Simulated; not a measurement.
**NiTe2: a single-point run**

The task is a single-point run on NiTe2. The structure is shown as the input types it. The cell is built on a prototype (3R-MoS2 type) and needn't be the phase found in nature.

Computed with an electronic-structure code (density functional or hybrid calculation with the settings of its input, plane waves (as first typed), unless a step's input says otherwise).

2 further runs of the same task are left out: 1 for a known fault of the program, 1 that didn't finish.

### Step 1. The structure to begin with

It takes space group R3m (No. 160, trigonal). The conventional cell has a = 3.716 Å, b = 3.716 Å, c = 17.971 Å, α = 90.00°, β = 90.00°, γ = 120.00°. Ni (site symmetry 3m) is surrounded by 6 Te at 2.58 to 2.59 Å. Te (site symmetry 3m) is surrounded by 3 Ni at 2.59 Å and 1 Te at 2.89 Å. Around Te (site symmetry 3m) lie 3 Ni at 2.58 Å and 1 Te at 2.89 Å.

Structure file:

```cif
data_structure
_symmetry_space_group_name_H-M 'P 1'
_symmetry_Int_Tables_number 1
_cell_length_a 6.3630
_cell_length_b 6.3630
_cell_length_c 6.3630
_cell_angle_alpha 33.953
_cell_angle_beta 33.953
_cell_angle_gamma 33.953
_cell_volume 71.63
loop_
_atom_site_label
_atom_site_type_symbol
_atom_site_fract_x
_atom_site_fract_y
_atom_site_fract_z
_atom_site_occupancy
Ni1 Ni 0.99961 0.99961 0.99961 1
Te1 Te 0.41388 0.41388 0.41388 1
Te2 Te 0.25318 0.25318 0.25318 1
```

### Step 2. Input and run

Contents of input.yaml:

```yaml
crystal:
  lattice:
    - [1.8578570554, 1.072634271, 5.9904777872]
    - [-1.8578570554, 1.072634271, 5.9904777872]
    - [0.0, -2.1452685421, 5.9904777872]
  atoms:
    - { symbol: Ni, position: [-0.0003927541, -0.0003927541, -0.0003927541] }
    - { symbol: Te, position: [0.4138772176, 0.4138772176, 0.4138772176] }
    - { symbol: Te, position: [0.2531822031, 0.2531822031, 0.2531822031] }
kpoints:
  mp_grid: { grid: [6, 6, 6] }
hamiltonian:
  xc: pbe
scf:
  occupations: { method: fermi_dirac, width: 0.02 }
  n_extra_bands: 4
  max_iter: 51
output:
  forces: true
  stress: true
  eigenvalues: true
basis:
  ecutrho_ratio: 1
```

Command:

```console
$ dft run input.yaml --threads 4 --pin off --max-ram 3686MiB --backend cpu --events-out ev --progress --plain --runs-dir out
```

Q: Will this input give a usable result? If not, why, and what should change?

The program finished normally, with warnings (cutoff below recommended). Its log warns: «basis.ecutrho_ratio = 1 (ecutrho = 420 eV) is below the records' recommended 1680 eV»

In the input, basis.ecutrho_ratio is 1. The density grid can't hold the products of the orbitals.

The test: delete basis.ecutrho_ratio (the default then holds).

Time and hardware: of two timed runs behind this (inputs of 3 atoms), the shorter took 5.1 s of wall time and the longer 5.5 s, on 4 threads (processor not recorded). Of these: PBE single point, 5.5 s. The program was a development build.
